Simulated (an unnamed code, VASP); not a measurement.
**Bi2Se3 in VASP and in the unnamed code**

```
Se Bi
1.0
     4.12434    0.00000    0.00000
    -2.06217    3.57178    0.00000
     0.00000    0.00000   39.97833
Se Bi
3 2
Direct
  0.00000 0.00000 0.41200
  0.66667 0.33333 0.50000
  0.33333 0.66667 0.58800
  0.33333 0.66667 0.45153
  0.00000 0.00000 0.54847
```

Alike in both runs: functional PBE; dispersion D3(BJ); k mesh 9 × 9 × 1; occupations gaussian, width 0.02 eV; no spin polarisation.

The unnamed code relaxed the structure, and its values are those at the end. VASP's run is a single point on that final structure, the one shown.

```csv
,VASP,unnamed code
version,VASP 6.6.1,unnamed code
potentials or method,"VASP PAW PBE potentials, release 64 (Se, Bi_d)","scalar-relativistic, plane waves, PAW"
plane-wave cutoff (eV),520,420
valence electrons in the cell,48,78
```

VASP gave:

* gap on the k mesh at the Fermi level (eV): 0.95
* least direct gap on the mesh (eV): 1.30
* rms of the force components (eV/Å): 0.005

Question: What did the unnamed code give for the same quantities?

Answer: gap on the k mesh at the Fermi level (eV): 0.95; least direct gap on the mesh (eV): 1.30; rms of the force components (eV/Å): 0.000.

The two sets of potentials don't hold the same shells in valence.

Caveats: spin-orbit coupling is left out, which as a rule narrows the gap of such compounds by several tenths of an eV. PBE gaps usually lie below the measured ones, often by a third to a half.
